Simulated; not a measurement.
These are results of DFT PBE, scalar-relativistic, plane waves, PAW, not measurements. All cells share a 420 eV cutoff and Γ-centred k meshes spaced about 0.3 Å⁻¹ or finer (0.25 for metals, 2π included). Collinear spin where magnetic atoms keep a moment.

Relaxed structures of Cs4Al3Os, with energies over the first row. Coordination counts all near atoms (those within 1.25 times the shortest distance at each site; a plus sign parts nearer from farther groups; a slash parts the counts of unlike sites).

```json
{"#": "1", "form": "Pmm2", "sites": "Cs 1d, 1c, 1a, 1b; Al 1c, 1a, 1b; Os 1d", "V (Å³/atom)": "44.6", "coordination": "Cs 2+7/15/7+8, Al 2, Os 2", "ΔE (meV/atom)": "0", "moments": "ferromagnetic moments up to 0.7 μB"}
{"#": "2", "form": "P6/mmm", "sites": "Cs 2c, 2d; Al 2e, 1b; Os 1a", "V (Å³/atom)": "47.6", "coordination": "Cs 6+6, Al 2, Os 2", "ΔE (meV/atom)": "85", "moments": "ferromagnetic moments up to 0.8 μB"}
```

A further structure, relaxed alike (ferromagnetic moments up to 0.8 μB):

```cif
data_structure
_symmetry_space_group_name_H-M 'P-3m1'
_symmetry_Int_Tables_number 164
_cell_length_a 6.4987
_cell_length_b 6.4987
_cell_length_c 9.8749
_cell_angle_alpha 90.000
_cell_angle_beta 90.000
_cell_angle_gamma 120.000
_cell_volume 361.18
loop_
_atom_site_label
_atom_site_type_symbol
_atom_site_symmetry_multiplicity
_atom_site_Wyckoff_symbol
_atom_site_fract_x
_atom_site_fract_y
_atom_site_fract_z
_atom_site_occupancy
Cs1 Cs 2 d 0.66667 0.33333 0.41235 1
Cs2 Cs 2 d 0.66667 0.33333 0.86442 1
Al1 Al 1 a 0.00000 0.00000 0.00000 1
Al2 Al 2 c 0.00000 0.00000 0.74401 1
Os1 Os 1 b 0.00000 0.00000 0.50000 1
```

Task: Where does it fall in the ranking, and at what energy?

Result: It falls between rows 1 and 2, 25 meV/atom above row 1, with space group P-3m1 (No. 164) and 45.1 Å³/atom. Counting all near atoms, this cell has Cs 13/6+7, Al 2, Os 2 and row 1 has Cs 2+7/15/7+8, Al 2, Os 2. Cs on its first site is surrounded by 3 Os at 3.85 Å, 3 Al at 4.06 Å, 3 Cs at 4.13 Å, 4 Cs at 4.46–4.64 Å and 3 Al at 4.98 Å; around Cs on its second site lie 6 Al at 3.94–3.98 Å and 7 Cs at 4.46–4.64 Å; Al on a site of symmetry -3m is surrounded by 2 Al at 2.53 Å and 6 Cs at 3.98 Å; Os is surrounded by 2 Al at 2.41 Å and 6 Cs at 3.85 Å; 1 more site not described.

Even the lowest cell shown lies +0.54 eV/atom against the elements' standard structures at this level. For metals, differences of a few meV/atom aren't resolved. These runs have no spin–orbit coupling, which can matter for Os. The magnetic state reached may not be the lowest. Cells relaxed within their symmetry can be saddle points. Some candidate types were left out of the draw beforehand, so a known form may be missing.

Cost: 3 of the runs behind this (PBE cell relaxation; inputs of 8 atoms) needed 9.4 to 20 min of wall time each, on 1 to 4 threads of Arm Neoverse N1. Launch command of the longest: `dft run input.yaml --threads 4 --pin off --max-ram 10240MiB --backend cpu --events-out ev --progress --plain --runs-dir out`. The hosts were shared with other jobs. The program was a development build.
